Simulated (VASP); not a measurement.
A run of VASP 6.6.1 is set up as follows.

The input INCAR:

```
SYSTEM = ScAl4
PREC = Accurate
ENCUT = 520
EDIFF = 1E-6
ISMEAR = 0
SIGMA = 0.1
LREAL = .False.
LASPH = .True.
NELM = 80
ALGO = Normal
ISIF = 2
LWAVE = .False.
LCHARG = .False.
GGA = PE
NBANDS = 20
```

The input KPOINTS:

```
regular mesh
0
Gamma
  4 4 4
  0 0 0
```

The input POSCAR:

```
ScAl4
1.0
    4.2591538600      0.0000000000      0.0000000000
    0.0000000000      4.2591538600      0.0000000000
    0.0000000000      0.0000000000      4.2591538600
Sc Al
1 4
Direct
    0.5000000000      0.5000000000      0.5000000000
    0.0000000000      0.0000000000      0.0000000000
    0.0000000000      0.5000000000      0.5000000000
    0.5000000000      0.0000000000      0.5000000000
    0.5000000000      0.5000000000      0.0000000000
```

Potentials or basis: VASP PAW PBE potentials, release 64 (Sc_sv, Al).

The run is started by

```bash
$ cat potpaw_PBE.64/Sc_sv/POTCAR potpaw_PBE.64/Al/POTCAR > POTCAR
$ mpirun -np 1 vasp_std > vasp.out
```

Question: Predict the band gap on the k mesh.

Answer: None (metal or under the smearing width).

Question: Predict the pressure.

Answer: 41.5 GPa.

Caveat: the k mesh is coarse (spacing up to 0.37 Å⁻¹), so the values aren't converged; the pressure on the cell as given is tens of GPa.

Time and hardware: the PBE single point behind this (5 atoms in its input) took 12 s of wall time on one MPI rank of Intel Xeon Platinum 8488C (Sapphire Rapids). The host was shared with other jobs, which can slow a run.
